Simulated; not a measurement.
**Phonon spectrum of V2O5**

Method: DFT PBE, scalar-relativistic, plane waves, PAW. Cutoff 420 eV, 6×6×10 k-points (Γ-centred), Gaussian smearing of 0.01 eV. No spin polarisation. Phonons by linear response, acoustic sum rule imposed.

The cell, relaxed at this level:
```yaml
crystal:
  lattice:
    - [6.16534, 0.00000, 0.00000]
    - [-3.08267, 5.33934, 0.00000]
    - [0.00000, 0.00000, 3.65515]
  atoms:
    - { symbol: V, position: [0.33333, 0.66667, 0.50000] }
    - { symbol: V, position: [0.66667, 0.33333, 0.50000] }
    - { symbol: O, position: [0.33333, 0.66667, 0.00000] }
    - { symbol: O, position: [0.00000, 0.50000, 0.50000] }
    - { symbol: O, position: [0.50000, 0.50000, 0.50000] }
    - { symbol: O, position: [0.50000, 0.00000, 0.50000] }
    - { symbol: O, position: [0.66667, 0.33333, 0.00000] }
```

The structure comes from a generated guess, relaxed at this level; another structure or a mixture of phases may lie lower. The q mesh is coarse, so values between its points are rough.

Force constants from linear response on a 1×1×2 q mesh.

Problem. Is the structure dynamically stable on the q mesh?

Solution. No: at q = (0.000, 0.000, -0.500) a mode is imaginary, 820i cm⁻¹.

Problem. Give the frequencies (cm⁻¹) at the zone-boundary points of high symmetry (interpolated where a point lies off the q mesh).

Solution.
```tsv
point	q	frequencies
M	0.500 0.000 0.000	521i 473i 200i 51i 103 106 117 182 188 259 282 329 335 372 426 443 446 482 563 680 801
K	0.333 0.333 0.000	498i 498i 171i 34 34 98 152 152 234 234 283 329 375 393 393 412 466 466 563 741 741
A	0.000 0.000 0.500	820i 162i 162i 97i 97i 78i 209 209 313 322 322 360 360 457 457 467 489 495 495 835 955
L	0.500 0.000 0.500	645i 392i 80i 49 122 126 128 194 264 303 313 367 391 402 406 426 459 482 486 883 921
H	0.333 0.333 0.500	534i 534i 70i 93 93 149 160 160 309 312 351 351 358 381 410 410 460 485 485 903 903
```

The PBE phonon run behind this needed 8.4 min (wall time) on one thread of Arm Neoverse V1, with a peak memory of 1.4 GiB. Launch command: `dft run input.yaml --threads 1 --pin off --max-ram 2560MiB --backend cpu --events-out ev --progress --plain --runs-dir out`. The host was shared with other jobs. The program was a development build.
